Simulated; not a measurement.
Here are 2 structures of TlSbS2, each relaxed with r2SCAN (a plane-wave code). No spin polarisation and no zero-point or thermal terms; whether a cell exists isn't addressed.

- P4/mmm ordering on rocksalt (4 atoms): it is tetragonal, P4/mmm (No. 123); a = 4.088 Å, c = 5.792 Å in the conventional setting, 24.20 Å³ an atom. Around Tl lie 6 S at 2.89–2.90 Å; around S lie 4 Sb at 2.89 Å and 2 Tl at 2.90 Å; around Sb lie 6 S at 2.89–2.90 Å; around S lie 4 Tl at 2.89 Å and 2 Sb at 2.90 Å.
- I4_1/amd ordering on rocksalt (8 atoms): it is tetragonal, I4_1/amd (No. 141); conventional cell a = 5.827 Å, c = 11.829 Å, 25.10 Å³ an atom. Tl has 6 S at 2.92–3.19 Å; S has 3 Sb at 2.72–2.92 Å and 3 Tl at 2.92–3.19 Å; Sb has 6 S at 2.72–2.92 Å.

(1) Which is lowest in energy with r2SCAN, and by how much?

(2) Does the order change among the functionals that relaxed these cells?

(3) What gaps does r2SCAN give on these cells?

(4) What gaps does PBE give on these cells?

## Answers

(1) Among these cells the lowest with r2SCAN is I4_1/amd ordering on rocksalt (8 atoms), 76 meV an atom below the next, P4/mmm ordering on rocksalt (4 atoms). Other structures, not computed here, could lie lower.

(2) Not for the lowest cell. PBE agrees on the lowest cell. PBE: P4/mmm ordering on rocksalt (4 atoms) 77, I4_1/amd ordering on rocksalt (8 atoms) 0 meV an atom.

(3) P4/mmm ordering on rocksalt (4 atoms): none (overlap 0.61); I4_1/amd ordering on rocksalt (8 atoms): none (overlap 0.18) (eV; d direct, i indirect).

(4) P4/mmm ordering on rocksalt (4 atoms): none (overlap 0.62); I4_1/amd ordering on rocksalt (8 atoms): none (overlap 0.17) (eV; d direct, i indirect).

No spin-orbit coupling is included; it can move band edges with weight on the heavy atoms by tenths of an eV.

Where bands overlap the cell is a metal at that level, and these k meshes limit energies, forces and stress.

Wall-clock times with 4 to 8 atoms in the input: PBE band structure (2 runs), 4.1 to 11 s each; r2SCAN single point (2 runs), 5.8 to 15 s each; PBE relaxation (2 runs), 14 to 41 s each; r2SCAN relaxation (2 runs), 16 to 52 s each. They ran on 2 threads of AMD EPYC 7R13 (Zen 3), where recorded. Launch command of the longest: `dft run input.yaml --threads 2 --pin off --max-ram 18432MiB --backend cpu --events-out ev --progress --plain --runs-dir out`. This isn't a like-for-like benchmark. Some hosts were shared, and the program was a development build.
